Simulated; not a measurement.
input.yaml

```yaml
crystal:
  lattice:
    - [3.118397486, 0.0, 0.0]
    - [-1.559198743, 2.700611442, 0.0]
    - [0.0, 0.0, 4.9475473506]
  atoms:
    - { symbol: Hf, position: [0.3333333333, 0.6666666667, 0.25] }
    - { symbol: Hf, position: [0.6666666667, 0.3333333333, 0.75] }
hamiltonian:
  xc: lda
  pseudopotentials:
    kind: paw_fr
    paw:
      Hf: "pseudopotentials/Hf.paw"
basis:
  ecutwfc: 420
  fft_grid_basis: typed
kpoints:
  mp_grid: { grid: [12, 12, 7], shift: [0, 0, 0] }
magnetization:
  noncollinear: true
  spin_orbit: true
scf:
  occupations: { method: fermi_dirac, width: 0.1 }
```

and its output:

```
Warning: the record states the generating functional pbe (its physics header spells it `PBE`), which answers neither for hamiltonian.xc's functional nor for the lda family's — results may be inconsistent (PPs are generated against a specific XC)
Engine: dft, x86_64-unknown-linux-gnu
Pseudopotentials: kind: paw_fr
Pseudopotential: Hf, paw_fr, valence charge 26, recommended cutoff 420 eV (normal) 
Functional definition: SPW92
  exchange = slater_x
  correlation = pw_c
non-collinear run that drives no moment, with spin-orbit: no starting moment large enough to seed its density (crystal.atoms[].spin), no starting occupations that ask for one, no magnetisation constraint and no magnetic field, so the semilocal B_xc is pinned to zero
Crystal: 2 atoms, lattice volume = 41.666 Å³
Basis set: ecut = 420 eV, 809 PW (Γ)
Bands: 64, of which v1, the nominal top of the filled ones, is band 52 counted from 1 (51 counted from 0)
Symmetry: 24 space group operations + 24 with time reversal
Magnetic group: BNS 194.264 (UNI 1494), of the structure as read, at distance tolerance 3.5e-5 Å
k-points: 76 of 1008
Projection manifold: j_resolved (fully-relativistic pseudo-atomic orbitals)
Non-local potential: Hf, projectors of the file, l = 0: 3, l = 1: 4, l = 2: 4, l = 3: 6
PAW form: soft (Blöchl's): semilocal exchange-correlation on the pseudo side does not see the compensation charge
PAW frozen core: Hf, regenerated for the run's functional, and the local potential with it (the file was generated under x = pbe(κ = 0.804, μ = 0.2195149727645171), c = pbe(β = 0.06672455060314922))
PAW one-centre angular grid: Hf, 590 points (default); XC on 64 Gauss nodes
Initial density: superposition of atomic densities (chi_scale 0.1, normalization cell)
Initial wavefunctions: pseudopotential atomic-orbital guess
Functional: x = slater, c = lda
SCF iter   1: F=—  HF=-30989.589921 eV  |F-HF|=—  |Δ(HF+E_count)|=         —  Δρ=3.39e-2  dr2=5.64e-1  dr2_m=0.00e0 (ungated)  ethr=3.10e-3  |M|=0.00e0 ∫|m|=0.00e0 μB  |m|>n=0.0e0 m-floor=0.0e0 τ_xc=0.0e0  β_m=0.30  ⟨swp⟩=5.1  Hψ=9553  notcnv=0  defer=18
spin=Noncollinear: Kerker preconditioning applied to the charge; magnetization (m_x, m_y, m_z) channels mix plain (no charge-response kernel on spin).
SCF iter   2: F=—  HF=-30989.500376 eV  |F-HF|=—  |Δ(HF+E_count)|=   8.95e-2  Δρ=2.63e-2  dr2=3.44e-1  dr2_m=0.00e0 (ungated)  ethr=1.09e-3  |M|=0.00e0 ∫|m|=0.00e0 μB  |m|>n=0.0e0 m-floor=0.0e0 τ_xc=0.0e0  β_m=0.65  ⟨swp⟩=1.6  Hψ=2887  notcnv=0  defer=98
SCF iter   3: F=—  HF=-30989.381150 eV  |F-HF|=—  |Δ(HF+E_count)|=   1.19e-1  Δρ=7.02e-3  dr2=2.56e-2  dr2_m=0.00e0 (ungated)  ethr=6.62e-4  |M|=0.00e0 ∫|m|=0.00e0 μB  |m|>n=0.0e0 m-floor=0.0e0 τ_xc=0.0e0  β_m=0.55  ⟨swp⟩=3.0  Hψ=4591  notcnv=0  defer=110
SCF iter   4: F=—  HF=-30989.361160 eV  |F-HF|=—  |Δ(HF+E_count)|=   2.00e-2  Δρ=2.91e-3  dr2=1.68e-3  dr2_m=0.00e0 (ungated)  ethr=4.93e-5  |M|=0.00e0 ∫|m|=0.00e0 μB  |m|>n=0.0e0 m-floor=0.0e0 τ_xc=0.0e0  β_m=0.77  ⟨swp⟩=2.0  Hψ=4777  notcnv=0  defer=110
SCF iter   5: F=—  HF=-30989.362930 eV  |F-HF|=—  |Δ(HF+E_count)|=   1.77e-3  Δρ=8.45e-4  dr2=3.28e-4  dr2_m=0.00e0 (ungated)  ethr=3.23e-6  |M|=0.00e0 ∫|m|=0.00e0 μB  |m|>n=0.0e0 m-floor=0.0e0 τ_xc=0.0e0  β_m=0.87  ⟨swp⟩=2.0  Hψ=4174  notcnv=0  defer=110
SCF iter   6: F=—  HF=-30989.362833 eV  |F-HF|=—  |Δ(HF+E_count)|=   9.72e-5  Δρ=1.29e-4  dr2=6.05e-6  dr2_m=0.00e0 (ungated)  ethr=6.31e-7  |M|=0.00e0 ∫|m|=0.00e0 μB  |m|>n=0.0e0 m-floor=0.0e0 τ_xc=0.0e0  β_m=0.93  ⟨swp⟩=2.0  Hψ=3827  notcnv=0  defer=110
SCF iter   7: F=—  HF=-30989.362835 eV  |F-HF|=—  |Δ(HF+E_count)|=   2.37e-6  Δρ=3.59e-5  dr2=5.35e-7  dr2_m=0.00e0 (ungated)  ethr=1.16e-8  |M|=0.00e0 ∫|m|=0.00e0 μB  |m|>n=0.0e0 m-floor=0.0e0 τ_xc=0.0e0  β_m=0.97  ⟨swp⟩=2.0  Hψ=4398  notcnv=0  defer=112
SCF iter   8: F=-30989.362835 eV  HF=-30989.362835 eV  |F-HF|=6.58e-9  |Δ(HF+E_count)|=   1.39e-7  Δρ=5.70e-6  dr2=1.14e-8  dr2_m=0.00e0 (ungated)  ethr=1.92e-10  |M|=0.00e0 ∫|m|=0.00e0 μB  |m|>n=0.0e0 m-floor=0.0e0 τ_xc=0.0e0  ⟨swp⟩=3.2  Hψ=6749  notcnv=0
SCF 1 converged in 8 iterations: F = -30989.362835 eV  dr2 = 1.14e-8
SCF converged after 8 iterations
Magnetization: |M| = 0.0000 μB,  M = (+0.0000, +0.0000, +0.0000) μB
Absolute magnetization: 0.0000 μB (∫|m|)
  site 0: m = (+0.0000, +0.0000, +0.0000) μB, |m| = 0.0000 μB  (R = 1.26 Å)
  site 1: m = (+0.0000, +0.0000, +0.0000) μB, |m| = 0.0000 μB  (R = 1.26 Å)
Free energy (F): -30989.362835 eV
Harris-Foulkes:  -30989.362835 eV  (|F-HF|=6.58e-9)
Internal energy: -30989.305999 eV  (E = F + TS)
E sigma→0 (E₀):  -30989.334417 eV
Entropy (-TS):   -0.056836 eV (-28.418 meV/atom)
Fermi energy:    21.114524 eV
--- Per-component energies (eV) ---
  E_band       = 143.146512
  E_kinetic    = 855.300242
  E_local      = -9787.562986  (includes V_loc(G=0)·N_el)
  E_nonlocal   = -2467.826265
  E_hartree    = 4626.590912
  E_xc         = -596.338883
  E_vxc        = -535.313305  (∫ρ·V_xc dr)
  E_paw        = -13408.376215  (= ΣΔE_a)
  E_vpaw       = 2825.368422  (= ΣTr[D̂ρ^β])
  E_aug_tail   = -0.000003  (compensation charges beyond the density's cutoff)
  E_ewald      = -10216.019848
  E_core_change = 4.927047  (= ΣΔE_core)
  E_smearing   = -0.056836  (= −TS)
  E_closure    = 0.000000  (closes the sum)
  Σ components = -30989.362835   (vs F -30989.362835, Δ=0.00e0)
```

Time and hardware: a run of the calculation behind this (2 atoms in its input) needed 12 s of wall time on 4 threads (processor not recorded). The program was a development build.
